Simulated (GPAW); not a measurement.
Runs of GPAW 26.7.0 on RhO2. It takes space group Fm-3m (No. 225, cubic). Conventional cell: a = 4.794 Å, b = 4.794 Å, c = 4.794 Å, α = 90.00°, β = 90.00°, γ = 90.00°. Rh (site symmetry m-3m) has 8 O at 2.08 Å as nearest neighbours. Around O (site symmetry -43m) lie 4 Rh at 2.08 Å. The cell comes from a database or a generator and needn't be the stable form of this composition.

```csv
level,potentials or basis,gap on the mesh (eV),pressure (GPa),relaxed volume (Å³/atom)
RPBE,"the program's PAW data sets (release 1.2.1) made for this functional, pw",none,0.3,(a)
PBEsol,"PAW data sets generated in the run's folder for this functional, pw",none,0.0,9.61
PBE,"GPAW PAW data sets (gpaw-data 1.2.1), pw",none,0.1,9.98
LDA,"the program's PAW data sets (release 1.2.1) made for this functional, pw",none,0.1,9.31
```

Alike in all rows: task relaxation of cell and atoms; no spin polarisation; cell relaxed; k mesh 10 × 10 × 10; cutoff (eV) 800; smearing fermi-dirac 0.05 eV.

Task: Estimate the missing entries.

Result: (a) 10.24.

Caveats: the real-space grid changes only in steps as the cell moves; an odd number of electrons without spin polarisation forces a metal; a magnetic or distorted state may lie lower.

A k mesh can miss the band edges, and the runs leave out spin-orbit coupling on Rh.

A gap of «none» marks a metal or a gap under the smearing width.

Wall-clock times with 3 atoms in the input: LDA cell relaxation, 89 s; PBEsol cell relaxation, 2.1 min; PBE cell relaxation, 2.2 min; RPBE cell relaxation, 2.3 min. They ran on one thread of Arm Neoverse V2. This isn't a like-for-like benchmark. The hosts were shared with other jobs.
